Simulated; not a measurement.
Field gradients at the nuclei in ZrO₂

The cell is a refined structure from the COD, ions relaxed with PBE at fixed cell.

Space group P2_1/c (No. 14); a = 5.1420, b = 5.2087, c = 5.3099 Å, β = 99.17°.

```
site  Wyckoff  site symmetry       x       y       z
  Zr       4e              1  0.2768  0.0423  0.2098
  O5       4e              1  0.0719  0.3389  0.3392
  O9       4e              1  0.4479  0.7581  0.4795
```

One atom of each set is listed.

Method: Kohn–Sham DFT, PBE, plane waves and PAW, with spin–orbit coupling, 420 eV cutoff, Γ-centred 6×6×6 k-points, Fermi–Dirac smearing 0.02 eV.

V_zz is the principal component of the electric field gradient with the largest magnitude, η = (V_xx − V_yy)/V_zz and C_Q = eQV_zz/h.

⁹¹Zr: I = 5/2, Q = -176.0 mb; 17O: I = 5/2, Q = -25.58 mb. Nuclear quadrupole moments: year-2017 set (Pyykkö).

Question: Give the quadrupolar parameters of the distinct sites.

Answer: 

```csv
site,atoms,first shell,V_zz (10²¹ V/m²),η,C_Q (MHz)
Zr,4,7 O at 2.05–2.25 Å,5.63,0.13,-24.0
O5,4,3 Zr at 2.05–2.17 Å,1.06,0.83,-0.656
O9,4,4 Zr at 2.15–2.25 Å,1.11,0.81,-0.685
```

At this cell the principal stresses reach 6 GPa in size with PBE, which can matter for small gradients.

Hardware: 4 threads of Arm Neoverse V2 (aarch64; 8 cores open to the job, memory cap 8.0 GiB, no GPU), a shared host with a load of 0.7 a core. Wall time 2 min, CPU time 7.9 min, peak memory 2.5 GiB.
